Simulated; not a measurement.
## Notes on CsZrCuSe3

```
CELL_PARAMETERS angstrom
8.21273 0.00000 0.00000
-0.42700 10.35583 0.00000
0.00000 0.00000 20.14694
ATOMIC_POSITIONS crystal
Cs 0.61200 0.76200 0.57810
Cs 0.51735 0.26498 0.47630
Zr 0.02782 0.99897 0.43866
Zr 0.00627 0.51098 0.43830
Cu 0.13473 0.75585 0.53346
Cu 0.98279 0.26043 0.53483
Se 0.28325 0.96030 0.51215
Se 0.85170 0.46284 0.54945
Se 0.85002 0.05227 0.54691
Se 0.30104 0.57261 0.50834
Se 0.90290 0.74779 0.44495
Se 0.12418 0.24544 0.42190
```

The numbers come from plane-wave PAW DFT: LDA, dipole correction along c, collinear spin, 420 eV, 3×2×1 (shifted by 0.5, 0, 0 steps) k points, methfessel-paxton occupations (width 0.0551 eV). Nothing was relaxed.

The state carries no moments; the state need not be the lowest.

Q: What do density and ELF say about some of the short contacts?

A: Cu–Se at 2.39 Å: least valence density 0.47 e/Å³ and ELF 0.28 there. Zr–Se at 2.61 Å: least valence density 0.48 e/Å³ and ELF 0.44 there. Cs–Se at 3.41 Å: least valence density 0.11 e/Å³ and ELF 0.11 there, a closed-shell (ionic or weak) contact. These are pseudo-fields; inside the PAW spheres they differ from the all-electron ones.

Q: What is the formation energy?

A: -0.44 eV an atom against the elements' usual phases (free molecules for gases, crystals otherwise, with no correction for O₂ or N₂), so it is bound against them; other compounds may still compete. Relaxing would lower it.

Q: What is the character of the valence top and the conduction bottom?

A: Within 0.7 eV of the edges, the states project mainly on Se p (62 %) and Cu d (27 %) below the gap and on Zr d (71 %) and Se p (14 %) above it.

Q: Give the Bader charges.

A: Bader charges in e: Cs +0.81, Zr +1.60 to +1.63, Cu +0.28, Se -1.07 to -0.79. In the mean Zr gives up most and Se takes most.

Q: Is there a gap, and of what kind?

A: The gap on the k mesh is 1.17 eV; the mesh may miss the band edges, so the true gap of this level can be smaller.

Origin: a slab in vacuum, so it need not be a known compound. Caveats: the exchange-correlation potential is rough where the density is thin; an odd or shifted mesh can miss the band edges, so this level's true gap may be smaller; atoms or cell far from equilibrium; stress is the mean over slab and vacuum.

The run behind this (12 atoms in its input) took 1.8 min of wall time on 4 threads (processor not recorded). The program was a development build.
